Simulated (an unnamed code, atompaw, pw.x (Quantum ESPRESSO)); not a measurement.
**What a changed setting does to a pw.x run (bcc Sr)**

Potential: PAW, atompaw 4.2.0.5, PBE; core [Ar] 3d10, reference 4s2 4p6 4d0 5s2 5p0; waves: 4s (bound): rc 1.94 bohr; 5s (bound): rc 2.25 bohr; 4p (bound): rc 2.70 bohr; 5p (bound, empty): rc 2.70 bohr; 4d (bound, empty): rc 3.00 bohr; 4d channel at 2.15 Ry: rc 3.00 bohr; local part: troulliermartins scheme with l = 3 at -0.5 Ry, radius 2.10 bohr; core correction: smooth core density matched at 2.95 bohr; augmentation: besselshape compensation charge, radius 2.45 bohr; PAW radius 3.00 bohr; waves and projectors: custom polynom vanderbiltortho.

The reference run (k-mesh 10³, cutoffs 40/400 Ry, Fermi–Dirac 0.01 Ry, mixing_beta 0.4, conv_thr 1e-9, no spin) gives 0.00 GPa at 54.586 Å³/atom, where all-electron LAPW gives 0.01 GPa. This run, with its own iteration cap, changes mixing_beta to 1.8, a wrong or extreme entry chosen on purpose.

```
&control
  calculation='scf', prefix='x', pseudo_dir='./', outdir='./tmp', tstress=.true., disk_io='none'
/
&system
  ibrav=0, nat=1, ntyp=1, ecutwfc=40, ecutrho=400, nbnd=12,
  occupations='smearing', smearing='fd', degauss=0.01
/
&electrons
  conv_thr=1e-09, mixing_beta=1.8, electron_maxstep=70
/
ATOMIC_SPECIES
Sr 1.0 Sr.UPF
CELL_PARAMETERS angstrom
  -2.38968373 2.38968373 2.38968373
  2.38968373 -2.38968373 2.38968373
  2.38968373 2.38968373 -2.38968373
ATOMIC_POSITIONS crystal
Sr 0.0000 0.0000 0.0000
K_POINTS automatic
10 10 10 0 0 0
```

```bash
pw.x < Sr.scf.in > Sr.scf.out
```

Task: How does the run end?

Result: It converges in 6 iterations; the free energy moves by +0.0 meV/atom and the pressure by +0.00 GPa. The result is that of the reference run.

```
Message from routine setup:
     using ibrav=0 with symmetry is DISCOURAGED, use correct ibrav instead
     lattice parameter (alat)  =       7.8217  a.u.
     unit-cell volume          =     368.3646 (a.u.)^3
     number of electrons       =        10.00
     number of Kohn-Sham states=           12
     kinetic-energy cutoff     =      40.0000  Ry
     charge density cutoff     =     400.0000  Ry
     scf convergence threshold =      1.0E-09
     Exchange-correlation= SLA PW PBX PBC
     number of k points=    47  Fermi-Dirac smearing, width (Ry)=  0.0100
     iteration #  1     ecut=    40.00 Ry     beta= 1.80
     c_bands:  1 eigenvalues not converged
     total energy              =    -260.25140813 Ry
     estimated scf accuracy    <       0.00093854 Ry
     iteration #  2     ecut=    40.00 Ry     beta= 1.80
     total energy              =    -260.25180984 Ry
     estimated scf accuracy    <       0.00054767 Ry
     iteration #  3     ecut=    40.00 Ry     beta= 1.80
     total energy              =    -260.25184569 Ry
     estimated scf accuracy    <       0.00003297 Ry
     iteration #  4     ecut=    40.00 Ry     beta= 1.80
     total energy              =    -260.25185254 Ry
     estimated scf accuracy    <       0.00000012 Ry
     iteration #  5     ecut=    40.00 Ry     beta= 1.80
     total energy              =    -260.25185260 Ry
     estimated scf accuracy    <          5.2E-09 Ry
     iteration #  6     ecut=    40.00 Ry     beta= 1.80
     the Fermi energy is     4.9587 ev
!    total energy              =    -260.25185261 Ry
     estimated scf accuracy    <          4.0E-10 Ry
     smearing contrib. (-TS)   =      -0.00607311 Ry
     convergence has been achieved in   6 iterations
          total   stress  (Ry/bohr**3)                   (kbar)     P=       -0.02
     Message from routine punch:
     Nothing written, as per user request (disk_io='none')
```

The run took about 16 s on one core of a shared host (Intel(R) Xeon(R) Platinum 8488C, 192 threads, 744 GiB, load 111).

Quantum ESPRESSO was version 7.5.
